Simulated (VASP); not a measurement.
HgTe (distorted rocksalt): a PBE single-point calculation in VASP

INCAR

```
LREAL = .FALSE.
NSW = 0
GGA = PE
PREC = Accurate
SIGMA = 0.02
EDIFF = 1E-7
LCHARG = .FALSE.
NELM = 120
ISMEAR = -1
LASPH = .TRUE.
IBRION = -1
LWAVE = .FALSE.
ENCUT = 520
NBANDS = 16
ISIF = 2
```

KPOINTS

```
KPOINTS created by Atomic Simulation Environment
0
Gamma
6 6 6
0 0 0
```

POSCAR

```
Hg Te
 1.0000000000000000
     0.0770000000000000    3.0844999999999998    3.0499000000000001
     3.1838000000000002    0.0912000000000000    3.0356000000000001
     3.2635000000000001    3.1499999999999999    0.0115000000000000
 Hg  Te
   1   1
Cartesian
  3.2608706900000000  3.2233271099999996  0.0901635800000000
  3.2482700600000003  3.1050351900000002  3.0318644300000006
```

VASP ran with the recommended PBE PAW datasets (18 valence electrons in the cell).

Command

```
mpirun -np 1 vasp_std
```

From OUTCAR

```
k-points           NKPTS =    112   k-points in BZ     NKDIM =    112   number of bands    NBANDS=     16

   NELECT =      18.0000    total number of electrons

   dimension x,y,z NGX =    32 NGY =   36 NGZ =   36
   dimension x,y,z NGXF=    64 NGYF=   72 NGZF=   72

  energy-cutoff  :      520.00
  volume of cell :       59.39
      direct lattice vectors                 reciprocal lattice vectors
     0.077000000  3.084500000  3.049900000    -0.160994665  0.166197360  0.163861383
     3.183800000  0.091200000  3.035600000     0.161173525 -0.167584791  0.165416875
     3.263500000  3.150000000  0.011500000     0.152980641  0.159570786 -0.165243319

 k-points in reciprocal lattice and weights: KPOINTS created by Atomic Simulation Env
   0.00000000  0.00000000  0.00000000       0.005
   0.16666667  0.00000000  0.00000000       0.009
   0.33333333  0.00000000 -0.00000000       0.009
   0.50000000 -0.00000000 -0.00000000       0.005
   0.00000000  0.16666667  0.00000000       0.009
   0.16666667  0.16666667 -0.00000000       0.009
   0.33333333  0.16666667 -0.00000000       0.009
   0.50000000  0.16666667  0.00000000       0.009
   ...

 E-fermi :   3.9009

 k-point     1 :       0.0000    0.0000    0.0000
  band No.  band energies     occupation
      1      -7.8782      2.00000
      2      -2.7172      2.00000
      3      -2.6712      2.00000
      4      -2.6106      2.00000
      5      -2.5716      2.00000
      6      -2.5598      2.00000
      7       2.7237      2.00000
      8       3.1485      2.00000
      9       3.1726      2.00000
     10       3.5428      2.00000
     11      10.7350      0.00000
     12      11.0452      0.00000
     13      11.6662      0.00000
     14      11.7122      0.00000
     15      11.8716      0.00000
     16      12.1822      0.00000

 k-point     2 :       0.1667    0.0000    0.0000
  band No.  band energies     occupation
      1      -7.6590      2.00000
      2      -2.7973      2.00000
      3      -2.7170      2.00000
      4      -2.6308      2.00000
      5      -2.5683      2.00000
      6      -2.5318      2.00000
      7       0.8990      2.00000
      8       3.3410      2.00000
      9       3.4800      2.00000
     10       5.0592      0.00000
     11       9.2183      0.00000
     12       9.9208      0.00000
     13      10.4629      0.00000
     14      11.4801      0.00000
     15      11.9573      0.00000
     16      12.3184      0.00000

 k-point     3 :       0.3333    0.0000   -0.0000
  band No.  band energies     occupation
      1      -7.1226      2.00000
      2      -2.9578      2.00000
      3      -2.8771      2.00000
      4      -2.7488      2.00000
      5      -2.4980      2.00000
      6      -2.4610      2.00000
      7      -0.7494      2.00000
      8       3.7050      1.99989
      9       3.8824      1.43184
     10       6.2108      0.00000
     11       7.6945      0.00000
     12       8.3648      0.00000
     13       8.8692      0.00000
     14      12.3794      0.00000
     15      13.2129      0.00000
     16      13.6429      0.00000

 k-point     4 :       0.5000   -0.0000   -0.0000
  band No.  band energies     occupation
      1      -6.7709      2.00000
      2      -3.0368      2.00000
      3      -3.0204      2.00000
      4      -2.8762      2.00000
      5      -2.4556      2.00000
      6      -2.4249      2.00000
      7      -1.3301      2.00000
      8       3.8864      1.34617
      9       4.1590      0.00000
     10       6.4066      0.00000
     11       7.3532      0.00000
     12       7.6398      0.00000
     13       8.1675      0.00000
     14      14.1110      0.00000
     15      14.5919      0.00000
     16      14.9748      0.00000

 k-point     5 :       0.0000    0.1667    0.0000
  band No.  band energies     occupation
      1      -7.6549      2.00000
      2      -2.8093      2.00000
      3      -2.6906      2.00000
      4      -2.6366      2.00000
      5      -2.5706      2.00000
      6      -2.5354      2.00000
      7       0.9121      2.00000
      8       3.3236      2.00000
      9       3.4600      2.00000
     10       5.0575      0.00000
     11       9.2295      0.00000
     12       9.9168      0.00000
     13      10.4601      0.00000
     14      11.4393      0.00000
     15      11.9253      0.00000
     16      12.2571      0.00000

 k-point     6 :       0.1667    0.1667   -0.0000
  band No.  band energies     occupation
      1      -7.5839      2.00000
      2      -2.9067      2.00000
      3      -2.6306      2.00000
      4      -2.6014      2.00000
      5      -2.5945      2.00000
      6      -2.5418      2.00000
      7       0.9268      2.00000
      8       2.7291      2.00000
      9       3.2047      2.00000
     10       5.8020      0.00000
     11       8.8004      0.00000
     12       9.9553      0.00000
     13      10.5069      0.00000
     14      11.0027      0.00000
     15      13.4301      0.00000
     16      13.8344      0.00000

 k-point     7 :       0.3333    0.1667   -0.0000
  band No.  band energies     occupation
      1      -7.1927      2.00000
      2      -2.9926      2.00000
      3      -2.7347      2.00000
      4      -2.6329      2.00000
      5      -2.5201      2.00000
      6      -2.4794      2.00000
      7      -0.1848      2.00000
      8       2.6807      2.00000
      9       3.1694      2.00000
     10       5.4903      0.00000
     11       8.5952      0.00000
     12       9.5779      0.00000
     13      10.1981      0.00000
     14      11.1838      0.00000
     15      14.1804      0.00000
     16      14.2453      0.00000

 k-point     8 :       0.5000    0.1667    0.0000
  band No.  band energies     occupation
      1      -6.8123      2.00000
      2      -2.9243      2.00000
      3      -2.8572      2.00000
      4      -2.7306      2.00000
      5      -2.4477      2.00000
      6      -2.4375      2.00000
      7      -1.1148      2.00000
      8       2.8470      2.00000
      9       3.1389      2.00000
     10       5.1745      0.00000
     11       7.9506      0.00000
     12       8.9579      0.00000
     13      10.5552      0.00000
     14      12.4184      0.00000
     15      14.7676      0.00000
     16      15.2702      0.00000

 k-point     9 :      -0.3333    0.1667   -0.0000
  band No.  band energies     occupation
      1      -6.9158      2.00000
      2      -2.9833      2.00000
      3      -2.8206      2.00000
      4      -2.6935      2.00000
      5      -2.4851      2.00000
      6      -2.3984      2.00000
      7      -0.8507      2.00000
      8       2.3235      2.00000
      9       3.7496      1.99896
     10       5.7977      0.00000
     11       7.4940      0.00000
     12       8.2654      0.00000
     13      10.4232      0.00000
     14      12.7907      0.00000
     15      13.4171      0.00000
     16      15.4843      0.00000

 k-point    10 :      -0.1667    0.1667   -0.0000
  band No.  band energies     occupation
      1      -7.3599      2.00000
      2      -2.8983      2.00000
      3      -2.7530      2.00000
      4      -2.6537      2.00000
      5      -2.5503      2.00000
      6      -2.4565      2.00000
      7       0.2211      2.00000
      8       2.4159      2.00000
      9       3.8964      1.11116
     10       6.0338      0.00000
     11       7.7592      0.00000
     12       8.6101      0.00000
     13       9.9889      0.00000
     14      11.6816      0.00000
     15      13.2383      0.00000
     16      14.3423      0.00000

 k-point    11 :       0.0000    0.3333    0.0000
  band No.  band energies     occupation
      1      -7.1074      2.00000
      2      -2.9763      2.00000
      3      -2.8503      2.00000
      4      -2.7413      2.00000
      5      -2.5020      2.00000
      6      -2.4619      2.00000
      7      -0.7473      2.00000
      8       3.6857      1.99996
      9       3.8331      1.93466
     10       6.1985      0.00000
     11       7.6396      0.00000
     12       8.3722      0.00000
     13       8.8332      0.00000
     14      12.3802      0.00000
     15      13.2330      0.00000
     16      13.5834      0.00000

 k-point    12 :       0.1667    0.3333   -0.0000
  band No.  band energies     occupation
      1      -7.1828      2.00000
      2      -2.9908      2.00000
      3      -2.7251      2.00000
      4      -2.6330      2.00000
      5      -2.5220      2.00000
      6      -2.4810      2.00000
      7      -0.1898      2.00000
      8       2.6665      2.00000
      9       3.1827      2.00000
     10       5.4356      0.00000
     11       8.5784      0.00000
     12       9.5626      0.00000
     13      10.1826      0.00000
     14      11.1358      0.00000
     15      14.1126      0.00000
     16      14.2516      0.00000

 ...

  Total       -0.6268066     -0.0774992      0.1106086     -0.1864006     -0.0879623      0.0061627
  in kB      -16.9101774     -2.0907965      2.9840333     -5.0287729     -2.3730725      0.1662596
  external PRESSURE =      -5.3389802 kB  Pullay stress =       0.0000000 kB

 POSITION                                       TOTAL-FORCE (eV/Angst)
 -----------------------------------------------------------------------------------
      3.26087      3.22333      0.09016        -0.007330     -0.271877     -0.233787
      3.24827      3.10504      3.03186         0.007330      0.271877      0.233787
 -----------------------------------------------------------------------------------
    total drift:                                0.000072      0.000021     -0.000048

  FREE ENERGIE OF THE ION-ELECTRON SYSTEM (eV)
  ---------------------------------------------------
  free  energy   TOTEN  =        -3.3370348515 eV

  energy  without entropy=       -3.3345087982  energy(sigma->0) =       -3.33577182
```

- gap between bands v and c on the k mesh: -2.24 eV (bands overlap: a metal)
- least direct gap on the k mesh: 0.15 eV
- pressure: -0.5 GPa
- largest force: 0.36 eV/Å

Band v is the last that the valence electrons fill when counted band by band, and c is the next.

The run took about 87 s on one core of a shared host (Intel Xeon Platinum 8488C) and held 0.25 GiB at most.
